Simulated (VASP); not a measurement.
Crystal: Ag.

```xyz
1
Lattice="1.5515 0.8958 2.0035 -1.5515 0.8958 2.0035 0.0000 -1.7915 2.0035" Properties=species:S:1:pos:R:3 pbc="T T T"
Ag    0.0000    0.0000    0.0000
```

The cell was built by a generator and needn't be a form met in nature.

| Property | Result |
| --- | --- |
| Program | VASP 6.6.1 |
| Task | relaxation of cell and atoms |
| Functional | r2SCAN |
| Potentials or basis | VASP PAW PBE potentials, release 64 (Ag) |
| Cutoff | 600 eV |
| k mesh | 9 × 9 × 9 |
| Occupations | gaussian, width 0.1 eV |
| Spin | no spin polarisation |

At the start: pressure 10.4 GPa; volume 16.71 Å³/atom.

Problem. How do energy, volume and symmetry change on relaxing?

Solution. Over 11 steps the energy falls by 192.5 meV/atom and the volume is 17.28 Å³/atom (+3.5 %); space group Fm-3m (No. 225, to 0.05 Å).

Step by step:
```
step  energy change (eV)  largest force (eV/Å)  pressure (GPa)  volume (Å³)
   1              0.0000                0.0000           10.38        16.71
   2             -0.0727                0.0000           -6.83        19.41
   3             -0.0866                0.0000           -2.99        18.51
   4             -0.1313                0.0000           -2.29        18.03
   5             -0.1660                0.0000            6.37        16.44
   6             -0.1867                0.0000            0.30        17.26
   7             -0.1907                0.0000            1.57        17.03
   8             -0.1907                0.0000            1.79        17.00
   9             -0.1906                0.0000           -1.10        17.46
  10             -0.1924                0.0000            0.29        17.23
  11             -0.1925                0.0000           -0.08        17.28
```

Final structure:
```
Ag
1.0
     1.45154    0.83805    2.36810
    -1.45154    0.83805    2.36810
     0.00000   -1.67609    2.36810
Ag
1
Direct
  0.00000 0.00000 0.00000
```

Caveat: the PAW data sets were made with another functional, which shifts forces and pressure a little.

Time and hardware: the r2SCAN cell relaxation behind this took 5.9 min of wall time on one MPI rank of AMD EPYC 9R45 (Zen 5). Command: `mpirun -np 1 vasp_std > vasp.out`. The host was shared with other jobs, which can slow a run.
